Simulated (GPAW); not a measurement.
# AlCl (I4/mmm) in GPAW: relaxation of the atoms with PBE

Aim: the relaxation of the atoms of AlCl with PBE.

Everything below comes from runs of GPAW 26.7.0. Logs are shortened: lines on timing, memory, paths and dates and some standing lists are left out, and cuts for length are marked. The log counts tension as positive stress, the text compression.

## 1. The cell of the first run

It takes space group I4/mmm (No. 139, tetragonal). Conventional cell: a = 4.029 Å, b = 4.029 Å, c = 5.811 Å, α = 90.00°, β = 90.00°, γ = 90.00°. Al (site symmetry 4/mmm) is surrounded by 6 Cl at 2.85 to 2.91 Å. Cl (site symmetry 4/mmm) has 6 Al at 2.85 to 2.91 Å as nearest neighbours.

The cell was built by a generator and needn't be a form met in nature.

## 2. Relaxation of the atoms, PBE (strain = 0.02)

Contents of run.py:

```python
from ase.io import read, write
from ase.optimize import BFGS
from gpaw import GPAW, PW

atoms = read('AlCl.xyz')

calc = GPAW(mode=PW(600),
            xc='PBE',
            kpts={'size': (8, 8, 8), 'gamma': True},
            occupations={'name': 'fermi-dirac', 'width': 0.05},
            nbands=13,
            convergence={'density': 1e-05, 'forces': 0.0001},
            maxiter=150,
            txt='gpaw.txt')
atoms.calc = calc
opt = BFGS(atoms, trajectory='relax.traj', logfile='-')
done = opt.run(fmax=0.02, steps=60)
calc.write('gs.gpw')
write('result.traj', atoms)
print('Converged:', done)
print('Cell:', atoms.cell.cellpar().round(4))
print('Volume:', round(atoms.get_volume(), 4))
print(atoms.get_scaled_positions().round(5))
```

Contents of AlCl.xyz:

```xyz
2
Lattice="0.0000000000 2.8486347600 2.9056074552 2.8486347600 0.0000000000 2.9056074552 2.8486347600 2.8486347600 0.0000000000" Properties=species:S:1:pos:R:3 pbc="T T T"
Al     2.8486347600      2.8486347600      2.9056074552
Cl     0.0000000000      0.0000000000      0.0000000000
```

Potentials or basis: GPAW PAW data sets (gpaw-data 1.2.1), pw.

Started as:

```console
$ OMP_NUM_THREADS=1 python run.py
```

gpaw.txt:

```text
__  _  _
 | _ |_)|_||  |
 |__||  | ||/\| - 26.7.0

Input parameters:
  mode=PW(ecut=600.0),
  convergence={'density': 1e-05, 'forces': 0.0001},
  kpts=MonkhorstPack(size=(8, 8, 8), gamma=True),
  maxiter=150,
  nbands=13,
  occupations=Occupations(name='fermi-dirac', width=0.05),
  xc=XC(name='PBE')

Diagonalizing LCAO Hamiltonian
Converting LCAO to pw mode

                Al

       Cl

Atoms  # Å, Bohr magnetons
|   | symbol |        x |        y |        z |    initial magnetic moments |
|---|--------|----------|----------|----------|-----------------------------|
| 0 |     Al | 2.848635 | 2.848635 | 2.905607 | ( 0.0000,  0.0000,  0.0000) |
| 1 |     Cl | 0.000000 | 0.000000 | 0.000000 | ( 0.0000,  0.0000,  0.0000) |

Unit cell  # Å
| periodic |        x |        y |        z |  lengths |    angles |
|----------|----------|----------|----------|----------|-----------|
|      yes | 0.000000 | 2.848635 | 2.905607 | 4.069063 | 60.328585 |
|      yes | 2.848635 | 0.000000 | 2.905607 | 4.069063 | 60.328585 |
|      yes | 2.848635 | 2.848635 | 0.000000 | 4.028578 | 59.342830 |

Number of symmetries: 16
Symmetry operations  # r_c * U_cc + t_c -> r_c
|    | kind |            matrix            |
|----|------|------------------------------|
|  0 |  σ   |  1, 0, 0,  1, 0,-1,  1,-1, 0 |
|  1 |  E   |  1, 0, 0,  0, 1, 0,  0, 0, 1 |
|  2 |  C4  |  1, 0,-1,  1, 0, 0,  1,-1, 0 |
|  3 |  σ   |  1, 0,-1,  0, 1,-1,  0, 0,-1 |
|  4 |  σ   |  0, 1, 0,  1, 0, 0,  0, 0, 1 |
|  5 |  C4  |  0, 1, 0,  0, 1,-1, -1, 1, 0 |
|  6 |  C2  |  0, 1,-1,  1, 0,-1,  0, 0,-1 |
|  7 |  σ   |  0, 1,-1,  0, 1, 0, -1, 1, 0 |
|  8 |  C2  |  0,-1, 1,  0,-1, 0,  1,-1, 0 |
|  9 |  σ   |  0,-1, 1, -1, 0, 1,  0, 0, 1 |
| 10 |  S4  |  0,-1, 0,  0,-1, 1,  1,-1, 0 |
| 11 |  C2  |  0,-1, 0, -1, 0, 0,  0, 0,-1 |
| 12 |  C2  | -1, 0, 1,  0,-1, 1,  0, 0, 1 |
| 13 |  S4  | -1, 0, 1, -1, 0, 0, -1, 1, 0 |
| 14 |  i   | -1, 0, 0,  0,-1, 0,  0, 0,-1 |
| 15 |  C2  | -1, 0, 0, -1, 0, 1, -1, 1, 0 |

BZ-sampling:
  Number of BZ points: 512
  Number of IBZ points: 59

  Monkhorst-Pack size: [8, 8, 8]
  Monkhorst-Pack shift: [0.0625, 0.0625, 0.0625]

K-points  # in reciprocal-cell coordinates
|     |                                coordinates |     weight |
|-----|--------------------------------------------|------------|
|   0 | (  0.00000000,   0.00000000,   0.00000000) | 0.00195312 |
|   1 | (  0.12500000,   0.00000000,   0.12500000) | 0.00781250 |
|   2 | (  0.12500000,   0.12500000,   0.00000000) | 0.00390625 |
|   3 | (  0.12500000,   0.12500000,   0.12500000) | 0.01562500 |
|   4 | (  0.12500000,   0.12500000,   0.25000000) | 0.00781250 |
|   5 | (  0.25000000,  -0.25000000,   0.50000000) | 0.00390625 |
|   6 | (  0.25000000,   0.00000000,   0.25000000) | 0.00781250 |
|   7 | (  0.25000000,   0.12500000,   0.12500000) | 0.01562500 |
|   8 | (  0.25000000,   0.12500000,   0.25000000) | 0.03125000 |
|   9 | (  0.25000000,   0.12500000,   0.37500000) | 0.01562500 |
| ... |                                            |            |
|  58 | (  0.50000000,   0.50000000,   0.50000000) | 0.00781250 |

Plane wave coefficients: 1592
Cutoff: 600.0 eV

Spin-components: 1 (collinear spins)
Bands:           13
Projectors:      10
Spin-degeneracy: 2
Datatype:        complex128

Parallelization:
  kpt:    1
  domain: 1
  band:   1

Density:
  Valence electrons: 10.0
  Components: 1
  Grid points: [24 24 24]
  Charge: 0.0  # |e|

Potential:
  Grid points: [24 24 24]

species:
  Al:
    name:    Aluminium
    Z:       13.0
    valence: 3
    core:    10
    charge:  0.0  # [|e|]
    compensation charges:
      type: gauss
      rc: 0.34  # [Å]
      lmax: 2
    cutoffs:
      filter: 1.91  # [Å]
      core: 2.36  # [Å]
    projectors
    | kind |    occ | energy [eV] | rcut [Å] |
    |------|--------|-------------|----------|
    |   3s |  2.000 |      -7.753 |    1.085 |
    |   3p |  1.000 |      -2.712 |    1.085 |
    |    s |        |      19.459 |    1.085 |
    |    p |        |      24.499 |    1.085 |
    |    d |        |       0.000 |    1.085 |

    Using partial waves for Al as LCAO basis

  Cl:
    name:    Chlorine
    Z:       17.0
    valence: 7
    core:    10
    charge:  0.0  # [|e|]
    compensation charges:
      type: gauss
      rc: 0.25  # [Å]
      lmax: 2
    cutoffs:
      filter: 1.40  # [Å]
      core: 1.49  # [Å]
    projectors
    | kind |    occ | energy [eV] | rcut [Å] |
    |------|--------|-------------|----------|
    |   3s |  2.000 |     -20.689 |    0.794 |
    |   3p |  5.000 |      -8.594 |    0.794 |
    |    s |        |       6.523 |    0.794 |
    |    p |        |      18.617 |    0.794 |
    |    d |        |       0.000 |    0.794 |

    Using partial waves for Cl as LCAO basis

Reference energy: -19158.372661  # eV

eigensolver:
  PPCG
  Converge bands: occupied
  niter=2

density mixing:
  MSR1-Mixer
  Pratt-step length: 0.05
  Maximum mixing coefficient: 0.75
  Old densities: 10
  SVD Regularization: 0.005
  Good broyden scale: 1.0
  Trust region scale: 1.0
  Backstep threshold: 4.0
  History deletion threshold: 6.0
  Fourier metric: weight=20.0, sigma=0.015

occupation numbers:
  Fermi-Dirac:
    width: 0.0500  # eV

poisson solver:
  ecut: 4800.0  # eV

xc functional:
  name: PBE with 2 nearest neighbor stencil

convergence criteria:
- Maximum integral of absolute [dens]ity change: 1e-05 electrons / valence electron
- Maximum change in the atomic [forces] across last 2 cycles: 0.0001 eV/Ang OR
Maximum error relative to the maximum force is below inf
- Maximum [total energy] change in last 3 cyles: 0.0005 eV / valence electron
- Maximum integral of absolute [eigenst]ate change: 4e-08 eV^2 / valence electron
maximum number of iterations: 150

SCF iterations
|iter     | |      energy | eigst |  dens |force |
|---------|-|-------------|-------|-------|------|
|iter:   1| |   -5.963291 | -0.30 |       |      |
|iter:   2| |   -5.958238 | -2.24 | -1.30 |      |
|iter:   3| |   -5.927609 | -2.74 | -1.34 |      |
|iter:   4| |   -5.929828 | -4.22 | -1.87 |      |
|iter:   5| |   -5.930390c| -4.72 | -2.30 |      |
|iter:   6| |   -5.930398c| -5.97 | -3.18 |      |
|iter:   7| |   -5.930398c| -7.29 | -3.73 |      |
|iter:   8| |   -5.930398c| -7.47c| -4.51 |      |
|iter:   9| |   -5.930398c| -8.46c| -5.33c|      |
|iter:  10| |   -5.930398c| -9.28c| -5.83c|-22.73c|

Converged in 10 steps
Energy contributions relative to reference atoms: (reference = -19158.372661)

Energy contributions:
  Kinetic:           9.987592
  Coulomb:          -9.324946
  Zero:              0.041089
  External:          0.000000
  Xc:               -6.634062
  Entropy:          -0.000141
  Spinorbit:         0.000000
  ----------------------------
  Free energy:      -5.930469
  Extrapolated:     -5.930398

dipole moment: (-21.371244, -21.371244, -21.798669)  # |e|*Ang

Fermi level: 5.044
Eigenvalues  # (at kpt = [0.000, 0.000, 0.000])
| band index |      eig [eV] | occ [0-2] |
|------------|---------------|-----------|
|          0 |       -12.375 |     2.000 |
|          1 |         0.124 |     2.000 |
|          2 |         0.124 |     2.000 |
|          3 |         0.217 |     2.000 |
|          4 |         0.760 |     2.000 |
|          5 |         9.941 |     0.000 |
|          6 |        10.048 |     0.000 |
|          7 |        10.224 |     0.000 |
|          8 |        10.224 |     0.000 |
|          9 |        10.274 |     0.000 |
|         10 |        10.274 |     0.000 |
|         11 |        11.754 |     0.000 |
|         12 |        11.953 |     0.000 |

Gap: 0.411 eV
Transition (v -> c):
  (s=0, k=58, n=4, [0.50, 0.50, 0.50]) -> (s=0, k=58, n=5, [0.50, 0.50, 0.50])
No difference between direct/indirect transitions

Forces  # eV/Ang
|        x |        y |        z |
|----------|----------|----------|
|  0.00000 |  0.00000 | -0.00000 |  # Al   0
| -0.00000 | -0.00000 | -0.00000 |  # Cl   1

# Writing to gs.gpw (mode='')
```

It took 17 s on 1 thread of Arm Neoverse V2, shared host; peak memory 0.17 GiB.

What came out:

- Free energy: -5.9305 eV
- Band gap on the k mesh: 0.41 eV, direct

Final structure:
```yaml
crystal:
  lattice:
    - [0.00000, 2.84863, 2.90561]
    - [2.84863, 0.00000, 2.90561]
    - [2.84863, 2.84863, 0.00000]
  atoms:
    - { symbol: Al, position: [0.50000, 0.50000, 0.50000] }
    - { symbol: Cl, position: [0.00000, 0.00000, 0.00000] }
```

Caveat: the density grid can change from cell to cell, which puts small steps into energies and stress; the relaxation stopped at its first step, so nothing moved; the real-space grid changes only in steps as the cell moves. A k mesh can miss the band edges.
